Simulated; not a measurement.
Co started on an In site in bixbyite In2O3, 80 atoms, charge +1 (first site at 0.250, 0.250, 0.250 in fractions of the cell)

All numbers come from an electronic-structure code (PAW, plane waves, no spin–orbit coupling) at the single k point (¼, ¼, ¼) without its symmetry partners. The atoms were relaxed with PBEsol in a fixed cell; other functionals are single points on those atoms unless said otherwise. The valence top and gap of the host come from its small cell on a dense mesh, with the band extrema sought between the mesh points, lined up by the mean potential, PBEsol gap 1.04 eV, r²SCAN gap 1.65 eV. The charge correction uses an assumed dielectric constant of 9.

Relaxed structure:

```cif
data_structure
_symmetry_space_group_name_H-M 'P 1'
_symmetry_Int_Tables_number 1
_cell_length_a 10.1614
_cell_length_b 10.1614
_cell_length_c 10.1614
_cell_angle_alpha 90.000
_cell_angle_beta 90.000
_cell_angle_gamma 90.000
_cell_volume 1049.22
loop_
_atom_site_label
_atom_site_type_symbol
_atom_site_fract_x
_atom_site_fract_y
_atom_site_fract_z
_atom_site_occupancy
Co1 Co 0.24959 0.24978 0.25054 1
In1 In 0.46128 0.00395 0.25370 1
In2 In 0.03313 0.99821 0.74881 1
In3 In 0.25278 0.46143 0.00464 1
In4 In 0.74787 0.03323 0.99896 1
In5 In 0.00371 0.25286 0.46207 1
In6 In 0.99811 0.74800 0.03401 1
In7 In 0.03797 0.49560 0.24735 1
In8 In 0.24647 0.03812 0.49632 1
In9 In 0.49538 0.24649 0.03882 1
In10 In 0.53184 0.49741 0.25355 1
In11 In 0.74756 0.53303 0.00106 1
In12 In 0.24660 0.96748 0.00274 1
In13 In 0.49741 0.25276 0.53286 1
In14 In 0.53297 0.00023 0.74847 1
In15 In 0.96709 0.00180 0.24749 1
In16 In 0.74956 0.24971 0.25046 1
In17 In 0.75136 0.46617 0.50197 1
In18 In 0.25260 0.53215 0.49842 1
In19 In 0.00014 0.74770 0.53391 1
In20 In 0.00179 0.24673 0.96808 1
In21 In 0.24957 0.74981 0.25057 1
In22 In 0.50111 0.75150 0.46701 1
In23 In 0.24965 0.24974 0.75056 1
In24 In 0.46612 0.50117 0.75236 1
In25 In 0.74953 0.74962 0.75042 1
In26 In 0.24961 0.74974 0.75059 1
In27 In 0.74953 0.74969 0.25048 1
In28 In 0.74960 0.24971 0.75050 1
In29 In 0.96626 0.49923 0.75252 1
In30 In 0.75162 0.96635 0.50003 1
In31 In 0.49912 0.75177 0.96715 1
O1 O 0.37239 0.17163 0.37298 1
O2 O 0.61246 0.34323 0.38399 1
O3 O 0.10952 0.15485 0.61402 1
O4 O 0.37204 0.37242 0.17247 1
O5 O 0.38313 0.61267 0.34405 1
O6 O 0.61320 0.10961 0.15562 1
O7 O 0.17144 0.37242 0.37338 1
O8 O 0.34312 0.38325 0.61346 1
O9 O 0.15479 0.61331 0.11042 1
O10 O 0.12682 0.32789 0.12800 1
O11 O 0.12702 0.12703 0.32863 1
O12 O 0.32777 0.12720 0.12774 1
O13 O 0.60689 0.65391 0.11994 1
O14 O 0.38787 0.85208 0.11784 1
O15 O 0.84480 0.88283 0.11021 1
O16 O 0.64721 0.38232 0.11221 1
O17 O 0.88275 0.10939 0.84574 1
O18 O 0.65390 0.11908 0.60787 1
O19 O 0.85181 0.11693 0.38872 1
O20 O 0.38230 0.11149 0.64822 1
O21 O 0.89193 0.34552 0.61780 1
O22 O 0.88668 0.15618 0.11690 1
O23 O 0.88599 0.38981 0.34531 1
O24 O 0.88234 0.60744 0.15472 1
O25 O 0.10933 0.84504 0.88369 1
O26 O 0.11900 0.60716 0.65484 1
O27 O 0.11689 0.38803 0.85273 1
O28 O 0.11140 0.64753 0.38326 1
O29 O 0.61686 0.89196 0.34624 1
O30 O 0.11606 0.88688 0.15699 1
O31 O 0.34449 0.88620 0.39059 1
O32 O 0.15385 0.88250 0.60819 1
O33 O 0.34537 0.61701 0.89280 1
O34 O 0.38967 0.34458 0.88700 1
O35 O 0.60735 0.15397 0.88323 1
O36 O 0.15607 0.11625 0.88765 1
O37 O 0.88888 0.65319 0.88261 1
O38 O 0.88175 0.88898 0.65405 1
O39 O 0.65310 0.88178 0.88978 1
O40 O 0.61028 0.84621 0.61840 1
O41 O 0.38993 0.65451 0.61744 1
O42 O 0.89220 0.84542 0.38120 1
O43 O 0.61745 0.61033 0.84705 1
O44 O 0.61649 0.39001 0.65518 1
O45 O 0.38027 0.89241 0.84630 1
O46 O 0.84611 0.61758 0.61109 1
O47 O 0.65428 0.61651 0.39077 1
O48 O 0.84539 0.38032 0.89320 1
```

Chemical potentials μ are those of reference phases of the elements at zero temperature by the same functional (the usual solids, diamond for C, grey Sn, and the molecules H2, N2, O2, F2, Cl2, Br2 and S8).

```
functional  E(defect) − E(host) − Σ nμ + q·E_VBM (eV)  monopole (eV)  alignment (eV)  formation energy at E_F = VBM (eV)  moment (μB)             wall time, shared host
    PBEsol                                       1.57           0.22           -0.05                                1.74          1.0  21 s on NVIDIA GB200 (relaxation)
```

(1) Estimate the formation energy and moment that r²SCAN gives on these atoms.

(2) How does the monopole term follow by hand for this cubic cell?

r²SCAN one-electron levels near the gap (the ten most localised at most), from the host's valence top, not corrected for the charge's images:

```csv
level (eV),spin,filling,atoms sharing it,element of the atom with most weight
-0.26,up,1.00,34.4,spread
-0.26,up,1.00,34.5,spread
-0.18,down,1.00,38.0,spread
-0.16,down,1.00,24.5,spread
-0.16,down,1.00,24.6,spread
0.04,down,1.00,7.5,Co
0.04,down,1.00,7.5,Co
1.19,down,0.00,1.6,Co
1.92,up,0.00,3.7,Co
1.93,up,0.00,3.7,Co
```

All elements are taken at their own reference at once; growth conditions shift these energies, within the limits that competing phases set.

One k point and a cell of this size can leave errors of several tenths of an eV in such numbers.

Results:

(1) 1.61 eV at E_F = VBM (1.44 eV before the monopole term 0.22 eV and the alignment -0.05 eV), moment 1.0 μB.

(2) q²·α·e²/(4πε₀)/(2εL) with the Madelung constant α = 2.837 and e²/4πε₀ = 14.40 eV·Å: 1 × 2.837 × 14.40 / (2 × 9 × 10.161) = 0.22 eV.
